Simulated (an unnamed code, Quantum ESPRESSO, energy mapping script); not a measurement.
# MnO2: J from the energies of magnetic orders

Wanted: the magnetic order of MnO2, its couplings and an estimate of its ordering temperature, by PBE+U (3.6 eV), QE, GBRV.

Program: Quantum ESPRESSO 7.5. Level of theory: PBE with U = 3.6 eV on Mn d, ortho-atomic projectors; plane waves, U on orthogonalised atomic orbitals unless named otherwise, collinear spin, no spin–orbit coupling. Results are calculated unless marked as measured.

## 1. Starting point

It takes space group P-3m1 (No. 164, trigonal). The conventional cell has a = 2.857 Å, b = 2.857 Å, c = 4.601 Å, α = 90.00°, β = 90.00°, γ = 120.00°. Nearest to Mn lie 6 O at 1.90 Å. Nearest to O lie 3 Mn at 1.90 Å. Farther neighbours and most contacts between anions are not listed.

The cell comes from a database of computed structures, and need not be the one that the compound takes in experiment.

The U corrects the self-interaction that lets semilocal functionals spread d and f electrons too far. Its value here is typed, not computed. These runs use Quantum ESPRESSO.

## 2. A first run with parallel moments

One run in the crystal's own cell, under PBE with U = 3.2 eV on Mn d, ortho-atomic projectors, Quantum ESPRESSO with GBRV potentials, shows which elements keep a moment. Transition or f elements with 0.3 μB or more enter the spin model; moments induced on other atoms do not.

Input file pw.in:

```
&control
  calculation = 'scf'
  prefix = 'pw'
  outdir = './tmp/'
  pseudo_dir = './pseudo/'
  verbosity = 'low'
/
&system
  ibrav = 0
  nat = 3
  ntyp = 2
  ecutwfc = 45
  ecutrho = 360
  nbnd = 24
  occupations = 'smearing'
  smearing = 'fd'
  degauss = 0.00367493
  nspin = 2
  starting_magnetization(1) = 0.3000
/
&electrons
  conv_thr = 7.5e-09
  electron_maxstep = 120
  mixing_beta = 0.3
  mixing_mode = 'plain'
/
ATOMIC_SPECIES
  Mn 54.9380 Mn.upf
  O 15.9990 O.upf
CELL_PARAMETERS angstrom
  2.85657818 0.00000000 0.00000000
  -1.42828909 2.47386927 0.00000000
  0.00000000 0.00000000 4.60137406
ATOMIC_POSITIONS crystal
  Mn 0.00000000 0.00000000 0.50000000
  O 0.66666667 0.33333333 0.29370743
  O 0.33333333 0.66666667 0.70629257
K_POINTS automatic
  8 8 5 0 0 0
HUBBARD {ortho-atomic}
U Mn-3d 3.2
```

Started as:

```
OMP_NUM_THREADS=1 mpirun -n 8 pw.x -nk 8 -in pw.in > pw.out
```

The program printed:

```text
Program PWSCF v.7.5 starts
[...]
unit-cell volume          =     219.4356 (a.u.)^3
     number of atoms/cell      =            3
[...]
number of electrons       =        27.00
     number of Kohn-Sham states=           24
     kinetic-energy cutoff     =      45.0000  Ry
     charge density cutoff     =     360.0000  Ry
     scf convergence threshold =      7.5E-09
[...]
Exchange-correlation= SLA  PW   PBE  PBE
[...]
Hubbard projectors: ortho-atomic
     Hubbard parameters of DFT+U (Dudarev formulation) in eV:
[...]
atomic species   magnetization
[...]
12 Sym. Ops., with inversion, found
[...]
number of k points=    40  Fermi-Dirac smearing, width (Ry)=  0.0037
[...]
Number of occupied Hubbard levels =    5.0000
     Atomic wfc used for Hubbard projectors are orthogonalized
[...]
iteration #  1     ecut=    45.00 Ry     beta= 0.30
[...]
Number of occupied Hubbard levels =    3.9610
     total energy              =    -275.19973198 Ry
     estimated scf accuracy    <       2.19542106 Ry
     total magnetization       =     3.00 Bohr mag/cell
     absolute magnetization    =     3.41 Bohr mag/cell
     iteration #  2     ecut=    45.00 Ry     beta= 0.30
[...]
total energy              =    -275.59283861 Ry
     estimated scf accuracy    <       0.61901244 Ry
     total magnetization       =     3.00 Bohr mag/cell
     absolute magnetization    =     3.49 Bohr mag/cell
     iteration #  3     ecut=    45.00 Ry     beta= 0.30
[...]
total energy              =    -275.68795395 Ry
     estimated scf accuracy    <       0.08684483 Ry
     total magnetization       =     3.00 Bohr mag/cell
     absolute magnetization    =     3.48 Bohr mag/cell
[...]
total energy              =    -275.72372636 Ry
[...]
iteration # 12     ecut=    45.00 Ry     beta= 0.30
[...]
total energy              =    -275.72372651 Ry
     estimated scf accuracy    <       0.00000006 Ry
     total magnetization       =     3.00 Bohr mag/cell
     absolute magnetization    =     3.40 Bohr mag/cell
     iteration # 13     ecut=    45.00 Ry     beta= 0.30
[...]
Magnetic moment per site  (integrated on atomic sphere of radius R)
     atom   1 (R=0.275)  charge= 11.7254  magn=  2.7428
     atom   2 (R=0.275)  charge=  5.2601  magn= -0.0807
     atom   3 (R=0.275)  charge=  5.2601  magn= -0.0807
     End of self-consistent calculation
[...]
------ SPIN UP ------------
          k = 0.0000 0.0000 0.0000 (  1099 PWs)   bands (ev):
   -74.1818 -42.8324 -42.8086 -42.8086 -11.5996  -9.2045   0.7838   1.4959
     1.4959   3.8842   3.8842   6.6343   6.6548   6.6548   6.9374  10.5809
    10.5809  15.0847  18.2707  22.7932  27.3560  27.3560  30.0119  31.3990
          k = 0.0000 0.0000 0.1242 (  1105 PWs)   bands (ev):
[...]
k = 0.0000 0.0000 0.2483 (  1128 PWs)   bands (ev):
[...]
k = 0.0000-0.5774 0.0000 (  1120 PWs)   bands (ev):
[...]
k = 0.0000-0.5774 0.1242 (  1126 PWs)   bands (ev):
[...]
k = 0.0000-0.5774 0.2483 (  1128 PWs)   bands (ev):
[...]
k = 0.0000 0.1443-0.1242 (  1116 PWs)   bands (ev):
[...]
k = 0.0000 0.1443-0.2483 (  1118 PWs)   bands (ev):
[...]
k = 0.0000 0.2887-0.1242 (  1122 PWs)   bands (ev):
[...]
k =-0.1250 0.3608-0.1242 (  1119 PWs)   bands (ev):
[...]
k =-0.1250 0.3608-0.2483 (  1125 PWs)   bands (ev):
[...]
k =-0.1250 0.5052-0.1242 (  1121 PWs)   bands (ev):
[...]
------ SPIN DOWN ----------
[...]
k = 0.0000-0.5774 0.0000 (  1120 PWs)   bands (ev):
[...]
k = 0.0000-0.5774 0.1242 (  1126 PWs)   bands (ev):
[...]
k = 0.0000-0.5774 0.2483 (  1128 PWs)   bands (ev):
[...]
k = 0.2500 0.5774 0.1242 (  1121 PWs)   bands (ev):
[...]
k = 0.2500 0.5774 0.2483 (  1112 PWs)   bands (ev):
[...]
k = 0.0000 0.4330-0.1242 (  1124 PWs)   bands (ev):
[...]
k = 0.0000 0.4330-0.2483 (  1118 PWs)   bands (ev):
[...]
k =-0.1250 0.5052-0.1242 (  1121 PWs)   bands (ev):
[...]
k =-0.1250 0.5052-0.2483 (  1115 PWs)   bands (ev):
[...]
4.0359   4.6274   5.2068   6.0328  10.2670  10.6630  10.8891  11.9902
    12.2903  19.4886  22.1537  22.2780  24.3113  25.5170  26.3899  29.1934
     the Fermi energy is     8.3016 ev
!    total energy              =    -275.72372667 Ry
     estimated scf accuracy    <          3.9E-09 Ry
     smearing contrib. (-TS)   =      -0.00000000 Ry
     internal energy E=F+TS    =    -275.72372667 Ry
     The total energy is F=E-TS. E is the sum of the following terms:
     one-electron contribution =    -192.12936763 Ry
     hartree contribution      =     107.27826154 Ry
     xc contribution           =     -41.11778283 Ry
     ewald contribution        =    -149.89975379 Ry
     Hubbard energy            =       0.14491604 Ry
     total magnetization       =     3.00 Bohr mag/cell
     absolute magnetization    =     3.40 Bohr mag/cell
     convergence has been achieved in  13 iterations
=------------------------------------------------------------------------------=
   JOB DONE.
=------------------------------------------------------------------------------=
```

Wall time 7.5 s (8 MPI ranks of Arm Neoverse V1, shared host); peak memory 0.64 GiB.

Spin moment in the sphere by atom:

| atom | spin moment in the sphere (μB) |
| --- | --- |
| Mn1 | 2.74 |
| O2 | -0.08 |
| O3 | -0.08 |

The run ends ferromagnetic; Mn carries the moments.

## 3. Run 1 (parallel; cell A, 6 atoms)

Each cell gets its own parallel run on the same mesh, so that most of the mesh error cancels in the differences.

The potential files are GBRV's for PBE; pw.x takes the functional from them.

Input file pw.in:

```
&control
  calculation = 'scf'
  prefix = 'pw'
  outdir = './tmp/'
  pseudo_dir = './pseudo/'
  verbosity = 'low'
/
&system
  ibrav = 0
  nat = 6
  ntyp = 2
  ecutwfc = 45
  ecutrho = 360
  nbnd = 44
  occupations = 'smearing'
  smearing = 'fd'
  degauss = 0.00367493
  nspin = 2
  starting_magnetization(1) = 0.3000
/
&electrons
  conv_thr = 1.5e-08
  electron_maxstep = 120
  mixing_beta = 0.3
  mixing_mode = 'plain'
/
ATOMIC_SPECIES
  Mn 54.9380 Mn.upf
  O 15.9990 O.upf
CELL_PARAMETERS angstrom
  -2.85657818 0.00000000 0.00000000
  0.00000000 4.94773854 0.00000000
  1.42828909 -2.47386927 -4.60137406
ATOMIC_POSITIONS crystal
  Mn 0.75000000 0.75000000 0.50000000
  Mn 0.25000000 0.25000000 0.50000000
  O 0.35314628 0.01981295 0.70629257
  O 0.85314629 0.51981295 0.70629257
  O 0.64685372 0.98018705 0.29370743
  O 0.14685371 0.48018705 0.29370743
K_POINTS automatic
  8 5 8 0 0 0
HUBBARD {ortho-atomic}
U Mn-3d 3.6
```

The program printed:

```text
[banner, memory and clock lines left out]
Program PWSCF v.7.5 starts
[...]
unit-cell volume          =     438.8711 (a.u.)^3
     number of atoms/cell      =            6
[...]
number of electrons       =        54.00
     number of Kohn-Sham states=           44
     kinetic-energy cutoff     =      45.0000  Ry
     charge density cutoff     =     360.0000  Ry
     scf convergence threshold =      1.5E-08
[...]
Exchange-correlation= SLA  PW   PBE  PBE
[...]
Hubbard projectors: ortho-atomic
     Hubbard parameters of DFT+U (Dudarev formulation) in eV:
[...]
atomic species   magnetization
[...]
4 Sym. Ops., with inversion, found
[...]
number of k points=   165  Fermi-Dirac smearing, width (Ry)=  0.0037
[...]
Number of occupied Hubbard levels =   10.0000
     Atomic wfc used for Hubbard projectors are orthogonalized
[...]
iteration #  1     ecut=    45.00 Ry     beta= 0.30
[...]
Number of occupied Hubbard levels =    7.9424
     total energy              =    -550.39487529 Ry
     estimated scf accuracy    <       4.32758411 Ry
     total magnetization       =     6.00 Bohr mag/cell
     absolute magnetization    =     6.92 Bohr mag/cell
     iteration #  2     ecut=    45.00 Ry     beta= 0.30
[...]
total energy              =    -551.18488086 Ry
     estimated scf accuracy    <       1.06181266 Ry
     total magnetization       =     6.00 Bohr mag/cell
     absolute magnetization    =     7.14 Bohr mag/cell
     iteration #  3     ecut=    45.00 Ry     beta= 0.30
[...]
total energy              =    -551.34880264 Ry
     estimated scf accuracy    <       0.15264268 Ry
     total magnetization       =     6.00 Bohr mag/cell
     absolute magnetization    =     7.06 Bohr mag/cell
     iteration #  4     ecut=    45.00 Ry     beta= 0.30
[...]
total energy              =    -551.37459741 Ry
     estimated scf accuracy    <       0.72738441 Ry
     total magnetization       =     6.00 Bohr mag/cell
     absolute magnetization    =     6.99 Bohr mag/cell
     iteration #  5     ecut=    45.00 Ry     beta= 0.30
[...]
total energy              =    -551.40654468 Ry
     estimated scf accuracy    <       0.05220277 Ry
     total magnetization       =     6.00 Bohr mag/cell
     absolute magnetization    =     7.04 Bohr mag/cell
     iteration #  6     ecut=    45.00 Ry     beta= 0.30
[...]
total energy              =    -551.41128124 Ry
     estimated scf accuracy    <       0.00109516 Ry
     total magnetization       =     6.00 Bohr mag/cell
     absolute magnetization    =     7.00 Bohr mag/cell
     iteration #  7     ecut=    45.00 Ry     beta= 0.30
[...]
total energy              =    -551.41142186 Ry
     estimated scf accuracy    <       0.00022000 Ry
     total magnetization       =     6.00 Bohr mag/cell
     absolute magnetization    =     6.99 Bohr mag/cell
     iteration #  8     ecut=    45.00 Ry     beta= 0.30
[...]
total energy              =    -551.41145341 Ry
     estimated scf accuracy    <       0.00005034 Ry
     total magnetization       =     6.00 Bohr mag/cell
     absolute magnetization    =     6.97 Bohr mag/cell
     iteration #  9     ecut=    45.00 Ry     beta= 0.30
[...]
total energy              =    -551.41148074 Ry
     estimated scf accuracy    <       0.00004922 Ry
     total magnetization       =     6.00 Bohr mag/cell
     absolute magnetization    =     6.95 Bohr mag/cell
     iteration # 10     ecut=    45.00 Ry     beta= 0.30
[...]
total energy              =    -551.41147304 Ry
     estimated scf accuracy    <       0.00004861 Ry
     total magnetization       =     6.00 Bohr mag/cell
     absolute magnetization    =     6.95 Bohr mag/cell
     iteration # 11     ecut=    45.00 Ry     beta= 0.30
[...]
total energy              =    -551.41148573 Ry
     estimated scf accuracy    <       0.00000571 Ry
     total magnetization       =     6.00 Bohr mag/cell
     absolute magnetization    =     6.93 Bohr mag/cell
     iteration # 12     ecut=    45.00 Ry     beta= 0.30
[...]
total energy              =    -551.41148781 Ry
     estimated scf accuracy    <       0.00000046 Ry
     total magnetization       =     6.00 Bohr mag/cell
     absolute magnetization    =     6.93 Bohr mag/cell
     iteration # 13     ecut=    45.00 Ry     beta= 0.30
[...]
total energy              =    -551.41148798 Ry
     estimated scf accuracy    <       0.00000007 Ry
     total magnetization       =     6.00 Bohr mag/cell
     absolute magnetization    =     6.93 Bohr mag/cell
     iteration # 14     ecut=    45.00 Ry     beta= 0.30
[...]
total energy              =    -551.41148811 Ry
     estimated scf accuracy    <       0.00000002 Ry
     total magnetization       =     6.00 Bohr mag/cell
     absolute magnetization    =     6.92 Bohr mag/cell
     iteration # 15     ecut=    45.00 Ry     beta= 0.30
[...]
Magnetic moment per site  (integrated on atomic sphere of radius R)
     atom   1 (R=0.275)  charge= 11.7238  magn=  2.7746
     atom   2 (R=0.275)  charge= 11.7238  magn=  2.7746
     atom   3 (R=0.275)  charge=  5.2612  magn= -0.0979
     atom   4 (R=0.275)  charge=  5.2612  magn= -0.0979
     atom   5 (R=0.275)  charge=  5.2612  magn= -0.0979
     atom   6 (R=0.275)  charge=  5.2612  magn= -0.0979
     End of self-consistent calculation
     =================== HUBBARD OCCUPATIONS ===================
     ------------------------ ATOM    1 ------------------------
     Tr[ns(  1)] (up, down, total) =   4.10790  0.93311  5.04100
     Atomic magnetic moment for atom   1 =   3.17479
     SPIN  1
     eigenvalues:
       0.564  0.564  0.992  0.994  0.994
     eigenvectors (columns):
       0.000 -0.000 -1.000  0.000  0.000
      -0.762 -0.000 -0.000 -0.000 -0.647
       0.000 -0.762 -0.000 -0.647  0.000
       0.000 -0.647  0.000  0.762 -0.000
      -0.647 -0.000  0.000  0.000  0.762
     occupation matrix ns (before diag.):
       0.992 -0.000 -0.000 -0.000  0.000
      -0.000  0.744 -0.000  0.000 -0.212
      -0.000 -0.000  0.744 -0.212  0.000
      -0.000  0.000 -0.212  0.814 -0.000
[...]
SPIN  2
     eigenvalues:
[...]
eigenvectors (columns):
[...]
occupation matrix ns (before diag.):
[...]
------------------------ ATOM    2 ------------------------
     Tr[ns(  2)] (up, down, total) =   4.10790  0.93311  5.04100
     Atomic magnetic moment for atom   2 =   3.17479
     SPIN  1
     eigenvalues:
[...]
eigenvectors (columns):
[...]
occupation matrix ns (before diag.):
[...]
SPIN  2
     eigenvalues:
[...]
eigenvectors (columns):
[...]
occupation matrix ns (before diag.):
       0.098 -0.000 -0.000  0.000  0.000
      -0.000  0.219 -0.000  0.000  0.107
      -0.000 -0.000  0.219  0.107  0.000
       0.000  0.000  0.107  0.199 -0.000
       0.000  0.107  0.000 -0.000  0.199
     Number of occupied Hubbard levels =   10.0820
     Number of k-points >= 100: set verbosity='high' to print the bands.
     the Fermi energy is     8.2615 ev
!    total energy              =    -551.41148817 Ry
     estimated scf accuracy    <          1.1E-09 Ry
     smearing contrib. (-TS)   =      -0.00000000 Ry
     internal energy E=F+TS    =    -551.41148817 Ry
     The total energy is F=E-TS. E is the sum of the following terms:
     one-electron contribution =    -384.22682668 Ry
     hartree contribution      =     214.54138375 Ry
     xc contribution           =     -82.24802198 Ry
     ewald contribution        =    -299.79950757 Ry
     Hubbard energy            =       0.32148430 Ry
     total magnetization       =     6.00 Bohr mag/cell
     absolute magnetization    =     6.92 Bohr mag/cell
     convergence has been achieved in  15 iterations
```

Elapsed: 1.8 min, on 8 MPI ranks; peak memory 1.4 GiB; 15 min of CPU time.

Spin moment in the sphere by atom:

| atom | spin moment in the sphere (μB) |
| --- | --- |
| Mn1 | 2.77 |
| Mn2 | 2.77 |
| O3 | -0.10 |
| O4 | -0.10 |
| O5 | -0.10 |
| O6 | -0.10 |

The run ends ferromagnetic.

(Part 1 of 3 ends here.)

[Logs and program files are shortened in this print: banners, set-up blocks, solver, clock and traceback lines can be left out without a mark of their own.]

[Logs are printed without paths, hosts, clocks, repeated set-up lines and the standing remarks that a program may print on its own settings, such as how far it seeks lower states.]

[Hosts, paths, dates, database ids (printed as entryN), source tags and the programs' standing remarks are cut or masked in the printed files.]

[Where a cell is said to come from a database of computed structures, the database is the Materials Project.]
